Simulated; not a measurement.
Suppose Sc2GaN3 takes space group Cmc2_1 (No. 36), with Sc on 8b; Ga on 4a; N on 8b and 4a. This trial cell of Sc2GaN3 was written down by chemical analogy.

Computed with DFT PBE, scalar-relativistic, plane waves, PAW. Cutoff 420 eV, Γ-centred mesh, Gaussian smearing, no spin polarisation.

The zero of energy is the elements' standard structures at the same level (N₂ as a molecule); no fitted shifts are applied.

Question: Predict the relaxed structure.

Answer:

Space group Cmc2_1 (No. 36). a = 10.802 Å, b = 6.229 Å, c = 4.587 Å, α = 90.00°, β = 90.00°, γ = 90.00°
```json
{"atom": "Sc", "site": "8b", "symmetry": "1", "x": "0.8375", "y": "0.6739", "z": "0.4453"}
{"atom": "Ga", "site": "4a", "symmetry": "m..", "x": "0.0000", "y": "0.8345", "z": "0.9682"}
{"atom": "N", "site": "8b", "symmetry": "1", "x": "0.6607", "y": "0.1703", "z": "0.9339"}
{"atom": "N", "site": "4a", "symmetry": "m..", "x": "0.0000", "y": "0.1455", "z": "0.9144"}
```

Sc is surrounded by 5 N at 2.09–2.35 Å, 2 Ga at 2.98–3.14 Å and 4 Sc at 3.12–3.16 Å; Ga is surrounded by 4 N at 1.95–2.05 Å, 1 N at 2.54 Å, 4 Sc at 2.98–3.14 Å and 2 Ga at 3.08 Å; around N on a site of symmetry 1 lie 1 Ga at 2.02 Å and 4 Sc at 2.14–2.35 Å; N on a site of symmetry m has 2 Ga at 1.95–2.05 Å and 2 Sc at 2.09 Å. Another local minimum with the same sites may exist.

Question: And its energy and gap?

Answer: The formation energy is −1.232 eV/atom and the gap on the 6×6×6 mesh of the 12-atom cell is 1.08 eV. Whether it is stable depends on the other phases of the system, which aren't compared here.

The last run used Gaussian smearing of 0.02 eV. Kohn–Sham gaps at this level usually fall short of measured ones. A later test with randomly moved atoms came back to the same energy, though modes that don't fit the test's cell weren't probed.

Timing: of two of the runs behind this (PBE cell relaxation; inputs of 12 atoms), the shorter took 74 s of wall time and the longer 17 min, on one thread of Arm Neoverse V1. Launch command: `dft run input.yaml --threads 1 --pin off --max-ram 2560MiB --backend cpu --events-out ev --progress --plain --runs-dir out`. The hosts were shared, and the program was a development build.
